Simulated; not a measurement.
The base level is DFT PBE, scalar-relativistic, plane waves, PAW. All cells share a 420 eV cutoff and Γ-centred k meshes spaced about 0.3 Å⁻¹ or finer (0.25 for metals, 2π included). No spin polarisation.

Structures of SiW₇, relaxed with PBE:

A.

Space group Im-3m (No. 229). a = 6.311 Å, b = 6.311 Å, c = 6.311 Å, α = 90.00°, β = 90.00°, γ = 90.00°
```csv
atom,site,symmetry,x,y,z
Si,2a,m-3m,0.0000,0.0000,0.0000
W,6b,4/mm.m,0.5000,0.0000,0.0000
W,8c,.-3m,0.2500,0.2500,0.2500
```

B.

Space group P4/mmm (No. 123). a = 3.195 Å, b = 3.195 Å, c = 12.283 Å, α = 90.00°, β = 90.00°, γ = 90.00°
| atom | site | symmetry | x | y | z |
| --- | --- | --- | --- | --- | --- |
| Si | 1a | 4/mmm | 0.0000 | 0.0000 | 0.0000 |
| W | 2g | 4mm | 0.0000 | 0.0000 | 0.2423 |
| W | 2h | 4mm | 0.5000 | 0.5000 | 0.3717 |
| W | 2h | 4mm | 0.5000 | 0.5000 | 0.8835 |
| W | 1b | 4/mmm | 0.0000 | 0.0000 | 0.5000 |

C.

Space group Pm-3 (No. 200). a = 5.026 Å, b = 5.026 Å, c = 5.026 Å, α = 90.00°, β = 90.00°, γ = 90.00°
```
atom  site  symmetry       x       y       z
  Si    1a      m-3. 0.0000  0.0000  0.0000
   W    6f     mm2.. 0.5000  0.2485  0.0000
   W    1b      m-3. 0.5000  0.5000  0.5000
```

With PBE the energies per atom relative to A are: B −74 meV, C −61 meV.

Task: Does r2SCAN, as single points on these cells at 500 eV, keep the order?

Result: The order stays B < C < A.

| cell | group | coarse PBE screen (meV/atom, to 10) | PBE, fine mesh (meV/atom) | r2SCAN at the PBE cell (meV/atom) | r2SCAN pressure (GPa) | gap PBE (eV) | gap r2SCAN (eV) |
| --- | --- | --- | --- | --- | --- | --- | --- |
| A | Im-3m | 0 | 0 | 0 | -4.7 | 0.00 | 0.00 |
| B | P4/mmm | -80 | -74 | -70 | -4.6 | 0.00 | 0.00 |
| C | Pm-3 | -100 | -61 | -57 | -4.8 | 0.00 | 0.00 |

Energies count from A, gaps are read on the mesh, and pressure is positive in compression.

Even the lowest cell shown lies +0.05 eV/atom against the elements' standard structures at this level. For metals, differences of a few meV/atom aren't resolved. These runs have no spin–orbit coupling, which can matter for W. With atoms moved at random, A, B and C came back.

Wall time of the runs, where recorded: r2SCAN single point (3 runs, 8 atoms), 11 to 26 s each on one thread; PBE cell relaxation (3 runs, 8 atoms), 25 s to 1.9 min each on one thread; PBE phonon run, 9.2 min on 3 threads. They ran on Intel Xeon 6975P-C (Granite Rapids). Launch command of the longest: `dft run input.yaml --threads 3 --pin off --max-ram 7680MiB --backend cpu --events-out ev --progress --plain --runs-dir out`. This isn't a like-for-like benchmark. The hosts were shared, and the program was a development build.
